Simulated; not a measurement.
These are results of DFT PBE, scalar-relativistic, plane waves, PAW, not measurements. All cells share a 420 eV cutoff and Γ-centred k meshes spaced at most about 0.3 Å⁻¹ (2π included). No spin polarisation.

These are static total energies at zero pressure.

Compare these two cells of SnGe3Te4, each relaxed at this level.

A.

```cif
data_structure
_symmetry_space_group_name_H-M 'Pm'
_symmetry_Int_Tables_number 6
_cell_length_a 4.4382
_cell_length_b 4.3130
_cell_length_c 12.4672
_cell_angle_alpha 90.000
_cell_angle_beta 90.709
_cell_angle_gamma 90.000
_cell_volume 238.63
loop_
_atom_site_label
_atom_site_type_symbol
_atom_site_symmetry_multiplicity
_atom_site_Wyckoff_symbol
_atom_site_fract_x
_atom_site_fract_y
_atom_site_fract_z
_atom_site_occupancy
Sn1 Sn 1 a 0.28128 0.00000 0.88260 1
Ge1 Ge 1 b 0.79168 0.50000 0.63323 1
Ge2 Ge 1 b 0.71920 0.50000 0.14138 1
Ge3 Ge 1 a 0.17119 0.00000 0.38238 1
Te1 Te 1 a 0.22603 0.00000 0.61009 1
Te2 Te 1 b 0.78248 0.50000 0.85895 1
Te3 Te 1 b 0.73964 0.50000 0.36586 1
Te4 Te 1 a 0.28850 0.00000 0.12551 1
```

B.

```cif
data_structure
_symmetry_space_group_name_H-M 'Cm'
_symmetry_Int_Tables_number 8
_cell_length_a 12.3806
_cell_length_b 8.6088
_cell_length_c 4.4425
_cell_angle_alpha 90.000
_cell_angle_beta 92.563
_cell_angle_gamma 90.000
_cell_volume 473.02
loop_
_atom_site_label
_atom_site_type_symbol
_atom_site_symmetry_multiplicity
_atom_site_Wyckoff_symbol
_atom_site_fract_x
_atom_site_fract_y
_atom_site_fract_z
_atom_site_occupancy
Sn1 Sn 2 a 0.00158 0.00000 0.49270 1
Ge1 Ge 4 b 0.74474 0.75170 0.01837 1
Ge2 Ge 2 a 0.50001 0.00000 0.50311 1
Te1 Te 4 b 0.51462 0.76096 0.95379 1
Te2 Te 2 a 0.75537 0.00000 0.44744 1
Te3 Te 2 a 0.26632 0.00000 0.44444 1
```

Question: Which form is favoured at zero pressure, and by what margin per atom?

Answer: B is lower, by 9 meV/atom. A has Sn and Ge ordered on rock salt sites, space group Pm (No. 6), 29.8 Å³/atom and a gap of 0.44 eV on its mesh; B has Sn and Ge ordered on rock salt sites, space group Cm (No. 8), 29.6 Å³/atom and a gap of 0.42 eV. Counting Te atoms around Ge and Sn (those within 1.25 times the shortest such distance or 1.15 times the sum of covalent radii, 1.27 where that leaves under three; a plus sign parts nearer from farther groups; a slash parts the counts of unlike sites), A has Sn 5+1, Ge 3+2/3+3 and B has Sn 6, Ge 3+3. Both come from invented guesses.

These runs have no spin–orbit coupling, which can matter for Te. Kohn–Sham gaps at this level usually fall short of measured ones. The missing spin–orbit coupling can work the other way here. Cells relaxed within their symmetry can be saddle points.
